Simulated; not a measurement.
System: ZnO (zinc blende type), 2 atoms in the cell.

```yaml
crystal:
  lattice:
    - [0.00000, 2.31000, 2.31000]
    - [2.31000, 0.00000, 2.31000]
    - [2.31000, 2.31000, 0.00000]
  atoms:
    - { symbol: Zn, position: [0.00000, 0.00000, 0.00000] }
    - { symbol: O, position: [0.25000, 0.25000, 0.25000] }
```
Lattice in Å, positions in fractions of it.

Code and potentials: built-in PAW hard set, 700 eV. Settings: k-mesh 6×6×6 Γ-centred; Fermi–Dirac smearing of 0.02 eV; no spin polarisation.

One run gave:

* Pressure: -0.27 GPa
* Gap on the mesh: 0.65 eV

(1) Which level of theory was it?
A. PBE
B. r²SCAN

Answers

(1) A. All runs:

```csv
level,pressure (GPa),gap (eV)
PBE,-0.27,0.65
r²SCAN,-5.92,1.08
```

The stress includes the program's correction for the finite plane-wave basis.

This cubic structure is a model: it isn't the usual form of the substance at ambient conditions, and such phases are metastable or hypothetical. The k-mesh is modest, so these values aren't fully converged in k. Potentials made with PBE were used with another functional (at least in: built-in PAW hard set, 700 eV (r²SCAN)). Semilocal functionals give gaps that mostly lie well below measured ones.
